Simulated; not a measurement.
Molecular dynamics on a 1×1×1 supercell (4 atoms) of Cd₂SeS (ordering on zincblende), relaxed with r2SCAN. Forces come from r2SCAN: constant energy and volume (NVE), velocities drawn at 200 K, steps of 3 fs. Spin polarisation is off, nuclei are classical, and the run is far too short for thermal averages. The structure comes from a prototype and may be hypothetical.

```yaml
crystal:
  lattice:
    - [2.1225876971, 1.2254765783, 6.9423767786]
    - [-2.1225876971, 1.2254765783, 6.9423767786]
    - [0.0, -2.4509531567, 6.9423767786]
  atoms:
    - { symbol: S, position: [-0.0006849229, -0.0006849229, -0.0006849229] }
    - { symbol: Se, position: [0.5008635071, 0.5008635071, 0.5008635071] }
    - { symbol: Cd, position: [0.6283811693, 0.6283811693, 0.6283811693] }
    - { symbol: Cd, position: [0.1214402467, 0.1214402467, 0.1214402467] }
kpoints:
  mp_grid: { grid: [4, 4, 4] }
hamiltonian:
  xc: r2scan
scf:
  occupations: { method: fermi_dirac, width: 0.02 }
md:
  ensemble: nve
  temperature: 200
  timestep: 3.0
  n_steps: 20
  initial_velocities: maxwell_boltzmann
  seed: 5869
```

Command: `dft run input.yaml --threads 4 --pin off --max-ram 3686MiB --backend cpu --events-out ev --progress --plain --runs-dir out`.

| step | t (fs) | T (K) | free energy F from step 0 (meV/atom) | kinetic energy (meV/atom) | largest force (eV/Å) |
| --- | --- | --- | --- | --- | --- |
| 0 | 0 | 200 | 0.0 | 19.4 | 0.01 |
| 1 | 3 | 198 | 0.2 | 19.2 | 0.08 |
| 2 | 6 | 194 | 0.6 | 18.8 | 0.14 |
| 3 | 9 | 187 | 1.3 | 18.1 | 0.21 |
| 4 | 12 | 178 | 2.2 | 17.2 | 0.27 |
| 5 | 15 | 167 | 3.2 | 16.2 | 0.32 |
| 6 | 18 | 155 | 4.4 | 15.0 | 0.37 |
| 7 | 21 | 142 | 5.7 | 13.8 | 0.42 |
| 8 | 24 | 129 | 6.9 | 12.5 | 0.46 |
| 9 | 27 | 115 | 8.2 | 11.2 | 0.50 |
| 10 | 30 | 102 | 9.5 | 9.9 | 0.54 |
| 11 | 33 | 90 | 10.7 | 8.7 | 0.57 |
| 12 | 36 | 79 | 11.8 | 7.7 | 0.59 |
| 13 | 39 | 69 | 12.7 | 6.7 | 0.61 |
| 14 | 42 | 62 | 13.4 | 6.0 | 0.63 |
| 15 | 45 | 55 | 14.0 | 5.4 | 0.64 |
| 16 | 48 | 51 | 14.4 | 5.0 | 0.65 |
| 17 | 51 | 49 | 14.6 | 4.8 | 0.65 |
| 18 | 54 | 49 | 14.7 | 4.8 | 0.65 |
| 19 | 57 | 51 | 14.5 | 4.9 | 0.64 |
| 20 | 60 | 54 | 14.2 | 5.3 | 0.63 |

The temperature starts at 200 K, is lowest at step 18 (49 K, 54 fs) and ends at 54 K. The atoms start on their lattice sites with kinetic energy alone, so much of it first passes into potential energy. The conserved energy stays within 0.03 meV an atom. By the last step the atoms have moved 0.08 Å in the root mean square, the drift of the whole cell taken out, 0.10 Å at most.

Positions (Å) and forces (eV/Å) at step 20:
```
S   -0.059  -0.020  -0.049    -0.012   0.032   0.103
Se   0.044  -0.011  10.349     0.011   0.224   0.589
Cd  -0.073  -0.014  13.153     0.078  -0.028  -0.519
Cd   0.059   0.027   2.531    -0.076  -0.228  -0.172
```

The r2SCAN dynamics run behind this (4 atoms in its input) needed 2.1 min on 4 threads (processor not recorded). The program was a development build.
